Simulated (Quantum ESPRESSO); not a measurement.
Crystal: TiO.

```
Ti O
1.0
     2.70834    0.00000    0.00000
     0.00000    2.70834    0.00000
     0.00000    0.00000    2.70834
Ti O
1 1
Direct
  0.00000 0.00000 0.00000
  0.50000 0.50000 0.50000
```

The cell comes from a database or a generator and needn't be the stable form of this composition.

```yaml
Program: Quantum ESPRESSO 7.5
Task: phonons
Functional: LDA
Potentials_or_basis: GBRV 1.5 LDA
Cutoff: 612 eV
Density_cutoff: 4898 eV
k_mesh: 10 × 10 × 10, shifted
Occupations: gaussian, width 0.272 eV
Spin: collinear spin, ferromagnetic start
Starting_moments: "[1.0, 0.0] μB"
Form_of_the_LDA_correlation: PZ81
Mixing_beta: 0.3
Most_SCF_iterations: 120
SCF_threshold: 4e-10 Ry
```

At Γ the optical frequencies are 185 185 185 cm⁻¹, at a pressure of -28.1 GPa.

**Question.** How do the modes respond when the cell is scaled evenly, at fixed shape?

**Answer.** The highest mode has a Grüneisen parameter of 6.82 and moves by +9.3 cm⁻¹ per GPa. None of the listed modes softens on compression. The pressures give a bulk modulus of about 136 GPa.

Frequencies at 99 % and 101 % of the volume (pressures -26.7 and -29.4 GPa), ions relaxed:
```
mode  99 % (cm⁻¹)  101 % (cm⁻¹)  Grüneisen parameter
   4        197.4         172.2                 6.82
   5        197.4         172.2                 6.82
   6        197.4         172.2                 6.82
```

Modes are matched by their order; those that don't vary smoothly over the three volumes are left out.

Caveat: the mesh is thin for the phonons of a metal; the cell is more than 3 GPa from zero pressure, which shifts response properties; the pressure on the cell as given is tens of GPa.

Time and hardware: a run of the LDA phonon calculation behind this took 4.3 min of wall time on one thread of Intel Xeon 6975P-C (Granite Rapids). The host was shared with other jobs, which can slow a run.
